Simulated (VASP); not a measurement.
# MnAs (F-43m) in VASP: settings compared, part 2 of 2

VASP 6.6.1. The steps go on from the part before.

## 4. Relaxation of cell and atoms, LDA, collinear spin, ferromagnetic start

File INCAR:

```
PREC = Accurate ; ENCUT = 600
EDIFF = 1E-6 ; ISMEAR = 0
SIGMA = 0.03 ; LREAL = False
LASPH = True ; NELM = 150
ALGO = Normal ; ISIF = 3
LWAVE = False ; LCHARG = False
ISPIN = 2 ; MAGMOM = 4 0
LORBIT = 11 ; LMAXMIX = 4
GGA = CA ; IBRION = 2
NSW = 90 ; EDIFFG = -0.01
AMIX = 0.2 ; BMIX = 1E-4
AMIX_MAG = 0.8 ; BMIX_MAG = 1E-4
```

File KPOINTS:

```
regular mesh
0
Gamma
  12 12 12
```

File POSCAR:

```
MnAs
1.0
    0.0000000000      2.4873482200      2.4873482200
    2.4873482200      0.0000000000      2.4873482200
    2.4873482200      2.4873482200      0.0000000000
Mn As
1 1
Direct
    0.0000000000      0.0000000000      0.0000000000
    0.2500000000      0.2500000000      0.2500000000
```

Potentials or basis: VASP PAW LDA potentials, release 64 (Mn_pv, As).

Started as:

```
cat potpaw_LDA.64/Mn_pv/POTCAR potpaw_LDA.64/As/POTCAR > POTCAR
mpirun -np 1 vasp_std > vasp.out
```

Wall time 2.1 min (1 thread of Intel Xeon 6975P-C (Granite Rapids), shared host); peak memory 0.2 GiB.

It converged, with:

* Free energy: -14.5801 eV
* Relaxed volume: 18.72 Å³/atom
* Relaxed cell: a = 3.755 Å, b = 3.755 Å, c = 3.755 Å, α = 60.00°, β = 60.00°, γ = 60.00°
* Space group after relaxing (to 0.05 Å): F-43m (No. 216)
* Energy gained by relaxing: 184.4 meV/atom
* Ionic steps: 5
* Pressure after relaxing: 0.0 GPa
* Band gap on the k mesh: none (metal or under the smearing width)
* Net moment: 2.31 μB per cell
* Site moments: Mn +2.35; As -0.11 μB
* Valence electrons inside the program's atomic spheres: Mn 11.82; As 2.93

The path:
```
step  energy change (eV)  largest force (eV/Å)  pressure (GPa)  volume (Å³)
   1              0.0000                0.0000           23.90        30.78
   2             -0.2763                0.0000           -5.16        42.18
   3             -0.3676                0.0000            0.74        37.08
   4             -0.3685                0.0000           -0.37        37.63
   5             -0.3687                0.0000            0.02        37.45
```

Final structure:
```
Mn As
1.0
     0.00000    2.65539    2.65539
     2.65539    0.00000    2.65539
     2.65539    2.65539    0.00000
Mn As
1 1
Direct
  0.00000 0.00000 0.00000
  0.25000 0.25000 0.25000
```

Levels at points of the mesh, in eV from the Fermi level:
Spin up:
| k point | band 8 | band 9 | band 10 | band 11 | band 12 | band 13 |
| --- | --- | --- | --- | --- | --- | --- |
| (0.00, 0.00, 0.00) | -1.84 | -1.84 | 4.03 | 4.03 | 4.03 | 4.48 |
| (0.50, 0.00, 0.00) | -1.67 | -1.67 | -1.31 | 2.11 | 2.11 | 5.48 |
| (0.50, 0.50, 0.00) | -2.06 | -1.55 | -1.07 | -0.34 | -0.34 | 4.67 |
Spin down:
```csv
k point,band 5,band 6,band 7,band 8,band 9,band 10,band 11,band 12
"(0.00, 0.00, 0.00)",-2.57,-2.57,-2.57,0.15,0.15,4.62,4.93,4.93
"(0.50, 0.00, 0.00)",-4.92,-2.31,-2.31,0.29,0.29,0.35,2.95,2.95
"(0.50, 0.50, 0.00)",-4.85,-1.93,-1.93,-0.84,0.54,0.58,0.90,0.90
```

Caveat: the volume moved by over 15 % at a fixed basis, so the end points are rough; a cell with one magnetic atom can't hold antiferromagnetic order, which such compounds often take.

## 5. Relaxation of cell and atoms, LDA, collinear spin, ferromagnetic start

This run uses another cell than the first one, of 18.72 Å³/atom, 1.217 times its volume.

Edit INCAR of step 4 so:

```diff
@@ -1,3 +1,3 @@
 PREC = Accurate ; ENCUT = 600
-EDIFF = 1E-6 ; ISMEAR = 0
+EDIFF = 1E-7 ; ISMEAR = 0
 SIGMA = 0.03 ; LREAL = False
@@ -9,3 +9,3 @@
 GGA = CA ; IBRION = 2
-NSW = 90 ; EDIFFG = -0.01
+NSW = 90 ; EDIFFG = -0.005
 AMIX = 0.2 ; BMIX = 1E-4
```

KPOINTS is that of step 4.

File POSCAR:

```
MnAs                                    
1.0
    0.0000000000      2.6553921214      2.6553921214
    2.6553921214      0.0000000000      2.6553921214
    2.6553921214      2.6553921214      0.0000000000
  Mn              As            
     1     1
Direct
     0.0000000000000000    0.0000000000000000    0.0000000000000000
     0.2500000000000000    0.2500000000000000    0.2500000000000000
```

Potentials or basis: VASP PAW LDA potentials, release 64 (Mn_pv, As).

Started as:

```
cat potpaw_LDA.64/Mn_pv/POTCAR potpaw_LDA.64/As/POTCAR > POTCAR
mpirun -np 1 vasp_std > vasp.out
```

OUTCAR:

```text
PREC = Accurate
   ENCUT = 600
   EDIFF = 1E-7
   ISMEAR = 0
   LREAL = False
   LASPH = True
   NELM = 150
   ISIF = 3
   ISPIN = 2
   LORBIT = 11
   GGA = CA
   IBRION = 2
   NSW = 90
   EDIFFG = -0.005
   AMIX = 0.2
   AMIX_MAG = 0.8

 ion  position               nearest neighbor table
   1  0.000  0.000  0.000-   2 2.30   2 2.30   2 2.30   2 2.30
   2  0.250  0.250  0.250-   1 2.30   1 2.30   1 2.30   1 2.30

  LATTYP: Found a face centered cubic cell.
 ALAT       =     5.3107842428

  Lattice vectors:

 A1 = (   0.0000000000,   2.6553921214,   2.6553921214)
 A2 = (   2.6553921214,   0.0000000000,   2.6553921214)
 A3 = (   2.6553921214,   2.6553921214,   0.0000000000)

Analysis of symmetry for initial positions (statically):
=====================================================================
 Subroutine PRICEL returns:
 Original cell was already a primitive cell.

 Routine SETGRP: Setting up the symmetry group for a
 face centered cubic supercell.

 Subroutine GETGRP returns: Found 24 space group operations
 (whereof 24 operations were pure point group operations)
 out of a pool of 48 trial point group operations.

The static configuration has the point symmetry T_d .

Analysis of symmetry for dynamics (positions and initial velocities):
=====================================================================
 Subroutine PRICEL returns:
 Original cell was already a primitive cell.

 Routine SETGRP: Setting up the symmetry group for a
 face centered cubic supercell.

 Subroutine GETGRP returns: Found 24 space group operations
 (whereof 24 operations were pure point group operations)
 out of a pool of 48 trial point group operations.

The dynamic configuration has the point symmetry T_d .

Analysis of structural, dynamic, and magnetic symmetry:
=====================================================================
 Subroutine PRICEL returns:
 Original cell was already a primitive cell.

 Routine SETGRP: Setting up the symmetry group for a
[... 589 lines left out ...]
      8       3.4668      1.00000
      9       3.4827      1.00000
     10       3.9566      1.00000
     11       5.9659      0.00000
     12       6.9072      0.00000
     13      11.3316      0.00000
     14      13.2717      0.00000
     15      14.2993      0.00000

 [... further k-points ...]

 spin component 2

 k-point     1 :       0.0000    0.0000    0.0000
  band No.  band energies     occupation
      1     -41.2293      1.00000
      2     -41.2293      1.00000
      3     -41.2293      1.00000
      4      -7.1989      1.00000
      5       2.6371      1.00000
      6       2.6371      1.00000
      7       2.6371      1.00000
      8       5.3517      0.00000
      9       5.3517      0.00000
     10       9.8233      0.00000
     11      10.1369      0.00000
     12      10.1369      0.00000
     13      10.1369      0.00000
     14      13.1455      0.00000
[... 403 lines left out ...]
      4      -5.6235      1.00000
      5       0.6071      1.00000
      6       2.4156      1.00000
      7       2.9926      1.00000
      8       5.2013      0.59071
      9       5.3801      0.00000
     10       5.7008      0.00000
     11       7.1882      0.00000
     12       7.8835      0.00000
     13      11.6774      0.00000
     14      13.7344      0.00000
     15      14.7400      0.00000

 [... further k-points ...]

------------------------ aborting loop because EDIFF is reached ----------------------------------------

  FORCE on cell =-STRESS in cart. coord.  units (eV):
  Direction    XX          YY          ZZ          XY          YZ          ZX
  --------------------------------------------------------------------------------------
  -------------------------------------------------------------------------------------
  Total       -0.0017974     -0.0017974     -0.0017974      0.0000000      0.0000000      0.0000000
  in kB       -0.0769034     -0.0769034     -0.0769034      0.0000000      0.0000000      0.0000000
  external PRESSURE =      -0.0769034 kB  Pullay stress =       0.0000000 kB

 VOLUME and BASIS-vectors are now :
 -----------------------------------------------------------------------------
  energy-cutoff  :      600.00
  volume of cell :       37.45
      direct lattice vectors                 reciprocal lattice vectors
     0.000000000  2.655392121  2.655392121    -0.188296107  0.188296107  0.188296107
     2.655392121  0.000000000  2.655392121     0.188296107 -0.188296107  0.188296107
     2.655392121  2.655392121  0.000000000     0.188296107  0.188296107 -0.188296107

 POSITION                                       TOTAL-FORCE (eV/Angst)
 -----------------------------------------------------------------------------------
      0.00000      0.00000      0.00000         0.000000      0.000000      0.000000
      1.32770      1.32770      1.32770        -0.000000     -0.000000     -0.000000
 -----------------------------------------------------------------------------------
    total drift:                               -0.000000     -0.000000     -0.000001

  FREE ENERGIE OF THE ION-ELECTRON SYSTEM (eV)
  ---------------------------------------------------
  free  energy   TOTEN  =       -14.5811290785 eV

  energy  without entropy=      -14.5801608124  energy(sigma->0) =      -14.58064495

 reached required accuracy - stopping structural energy minimisation

 total charge

# of ion       s       p       d       tot
------------------------------------------
    1        0.359   6.258   5.207  11.824
    2        1.235   1.622   0.071   2.927
--------------------------------------------------
tot          1.594   7.880   5.277  14.752

 magnetization (x)

# of ion       s       p       d       tot
------------------------------------------
    1        0.039   0.010   2.299   2.348
    2       -0.005  -0.126   0.017  -0.114
--------------------------------------------------
tot          0.034  -0.115   2.315   2.234
```

OSZICAR:

```text
N       E                     dE             d eps       ncg     rms          rms(c)
DAV:   1     0.136239509614E+03    0.13624E+03   -0.11130E+04  4328   0.139E+03
DAV:   2    -0.109787224912E+02   -0.14722E+03   -0.14143E+03  4558   0.336E+02
DAV:   3    -0.159713280992E+02   -0.49926E+01   -0.49618E+01  5370   0.697E+01
DAV:   4    -0.160260773858E+02   -0.54749E-01   -0.54745E-01  4902   0.742E+00
DAV:   5    -0.160270146256E+02   -0.93724E-03   -0.93723E-03  5700   0.974E-01    0.142E+01
DAV:   6    -0.146370016410E+02    0.13900E+01   -0.48821E+00  4376   0.325E+01    0.607E+00
DAV:   7    -0.146017038442E+02    0.35298E-01   -0.45136E-01  4418   0.928E+00    0.395E+00
DAV:   8    -0.145933410939E+02    0.83628E-02   -0.16340E-02  5587   0.158E+00    0.206E+00
DAV:   9    -0.145819984458E+02    0.11343E-01   -0.41515E-02  4747   0.234E+00    0.669E-01
DAV:  10    -0.145807683966E+02    0.12300E-02   -0.41399E-03  4572   0.918E-01    0.401E-01
DAV:  11    -0.145811536430E+02   -0.38525E-03   -0.85456E-04  4754   0.307E-01    0.162E-01
DAV:  12    -0.145811406089E+02    0.13034E-04   -0.78405E-04  4719   0.336E-01    0.630E-02
DAV:  13    -0.145811292255E+02    0.11383E-04   -0.51664E-05  4642   0.984E-02    0.398E-02
DAV:  14    -0.145811288311E+02    0.39444E-06   -0.42790E-06  5216   0.249E-02    0.119E-02
DAV:  15    -0.145811290578E+02   -0.22671E-06   -0.27422E-06  4810   0.199E-02    0.332E-03
DAV:  16    -0.145811290785E+02   -0.20697E-07   -0.15124E-07  3695   0.317E-03
   1 F= -.14581129E+02 E0= -.14580645E+02  d E =-.145811E+02  mag=     2.3075
```

Run time: 44 s. Hardware: 1 thread of Intel Xeon 6975P-C (Granite Rapids), shared host; peak memory 0.22 GiB.

What came out:

* Free energy: -14.5811 eV
* Pressure after relaxing: 0.0 GPa
* Band gap on the k mesh: none (metal or under the smearing width)
* Net moment: 2.31 μB per cell
* Site moments: Mn +2.35; As -0.11 μB
* Valence electrons inside the program's atomic spheres: Mn 11.82; As 2.93

Final structure:
```cif
data_structure
_symmetry_space_group_name_H-M 'P 1'
_symmetry_Int_Tables_number 1
_cell_length_a 3.7553
_cell_length_b 3.7553
_cell_length_c 3.7553
_cell_angle_alpha 60.000
_cell_angle_beta 60.000
_cell_angle_gamma 60.000
_cell_volume 37.45
loop_
_atom_site_label
_atom_site_type_symbol
_atom_site_fract_x
_atom_site_fract_y
_atom_site_fract_z
_atom_site_occupancy
Mn1 Mn 0.00000 0.00000 0.00000 1
As1 As 0.25000 0.25000 0.25000 1
```

Caveat: the relaxation stopped at its first step, so nothing moved; a cell with one magnetic atom can't hold antiferromagnetic order, which such compounds often take.
